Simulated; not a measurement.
All numbers below come from DFT PBE, scalar-relativistic, plane waves, PAW. Settings: cutoff 420 eV, Γ-centred meshes spaced at most about 0.3 Å⁻¹, and about 0.25 Å⁻¹ or finer for metals (2π included), Gaussian smearing. Spin is collinear.

All energies are static (0 K, no zero-point motion).

Two relaxed structures of GdAl2N3:

A. (parallel moments up to 6.8 μB)

```
CELL_PARAMETERS angstrom
5.31017 0.00000 0.00000
-2.65508 4.59874 0.00000
0.00000 0.00000 2.71258
ATOMIC_POSITIONS crystal
Gd 0.00000 0.00000 0.00000
Al 0.66667 0.33333 0.00000
Al 0.33333 0.66667 0.00000
N 0.50000 0.50000 0.50000
N 0.50000 0.00000 0.50000
N 0.00000 0.50000 0.50000
```

B. (parallel moments up to 6.8 μB)

```
CELL_PARAMETERS angstrom
2.88621 1.66635 3.76640
-2.88621 1.66635 3.76640
0.00000 -3.33271 3.76640
ATOMIC_POSITIONS crystal
Gd 0.00000 0.00000 0.00000
Al 0.76687 0.76687 0.76687
Al 0.23313 0.23313 0.23313
N 0.00000 0.00000 0.50000
N 0.50000 0.00000 0.00000
N 0.00000 0.50000 0.00000
```

Question: Which would you expect to be lower, and how large is the difference?

Answer: A is lower, by 8 meV/atom. A has space group P6/mmm (No. 191), 11.0 Å³/atom and no gap on its mesh; B has space group R-3m (No. 166), 18.1 Å³/atom and no gap. Counting N atoms around Al and Gd (those within 1.25 times the shortest such distance or 1.15 times the sum of covalent radii, 1.27 where that leaves under three), A has Gd 12, Al 6 and B has Gd 6, Al 3. The denser one is the lower, and pressure would at first widen the difference. In A, Gd has 2 Gd at 2.71 Å, 12 N at 2.98 Å and 6 Al at 3.07 Å; Al has 6 N at 2.05 Å, 2 Al at 2.71 Å, 3 Al at 3.07 Å and 3 Gd at 3.07 Å; around N lie 4 Al at 2.05 Å, 6 N at 2.66–2.71 Å and 4 Gd at 2.98 Å. In B, Gd has 6 N at 2.51 Å and 2 Al at 2.63 Å; Al has 3 N at 1.83 Å and 1 Gd at 2.63 Å; N has 2 Al at 1.83 Å and 2 Gd at 2.51 Å. Both come from invented guesses.

The k mesh leaves some 4 meV/atom of noise in the energy of each metallic cell. The 4f shell of Gd is treated without a Hubbard U, which places its levels poorly. Another magnetic order may lie lower. Cells relaxed within their symmetry can be saddle points.
